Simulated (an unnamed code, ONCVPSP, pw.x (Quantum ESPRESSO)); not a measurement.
# phosphorus: does the ONCV potential hold in the solid?

P, optimised norm-conserving Vanderbilt (ONCV), made with ONCVPSP 4.0.1.1 (patched build) (PBE, scalar-relativistic). Core [Ne], reference 3s2 3p3. Waves: 3s: rc 1.35 bohr, ncon 4, nbas 7, qcut 4.6 1/bohr, 2 projectors, debl 1.9 Ha; 3p: rc 1.90 bohr, ncon 3, nbas 8, qcut 4.8 1/bohr, 2 projectors, debl 1.4 Ha; d scattering state at 0.04 Ha: rc 1.90 bohr, ncon 5, nbas 8, qcut 4.5 1/bohr, 2 projectors, debl 2 Ha. Local part: polynomial inside 1.25 bohr (lpopt 5, dvloc0 3 Ha). Core correction: Teter function, fcfact 7, rcfact 1.55.

Crystal test: diamond P in pw.x 7.5, no spin, 8³ k-points, Fermi–Dirac smearing 0.01 Ry, cutoffs 90/360 Ry. The reference is all-electron LAPW (unnamed code) with the same functional, mesh and smearing; V0 and B0 come from Birch–Murnaghan fits to the pressures at five volumes. Errors are pseudo minus all-electron; Δ is the rms difference of the E(V) curves that follow from these fits, minima aligned, over ±6 % about the mean V0. Mesh and smearing are coarse, so the numbers serve the comparison and aren't converged zero-temperature values; the lattice is a test structure that the element need not adopt.

All-electron: a0 = 5.504 Å (V0 = 20.84 Å³/atom), B0 = 41.6 GPa.

Task: How far does the potential miss the all-electron equation of state?

Result: mean pressure error (GPa): -0.49; a0 (Å): 5.481; a0 error (%): -0.42; B0 error (%): -3.8; Δ (meV/atom): 2.3.

```tsv
V (Å³/atom)	P all-electron (GPa)	P pseudo (GPa)
19.902	1.99	1.38
20.425	0.85	0.30
20.949	-0.21	-0.70
21.473	-1.21	-1.64
21.996	-2.14	-2.53
```

Task: At the middle volume, how do free energy and pressure move when the wave cutoff is lowered (ecutrho kept at four times it)?

Result:

```json
{"cutoff (Ry)": "40", "shift of F (meV/atom)": "+13.1", "shift of P (GPa)": "+0.00"}
{"cutoff (Ry)": "54", "shift of F (meV/atom)": "+7.5", "shift of P (GPa)": "+0.04"}
{"cutoff (Ry)": "72", "shift of F (meV/atom)": "+2.9", "shift of P (GPa)": "+0.02"}
```

The run at the middle volume (29 k-points, 7 iterations) took about 38 s on one core of a shared host (Neoverse-N1, 64 threads, 124 GiB, load 55).
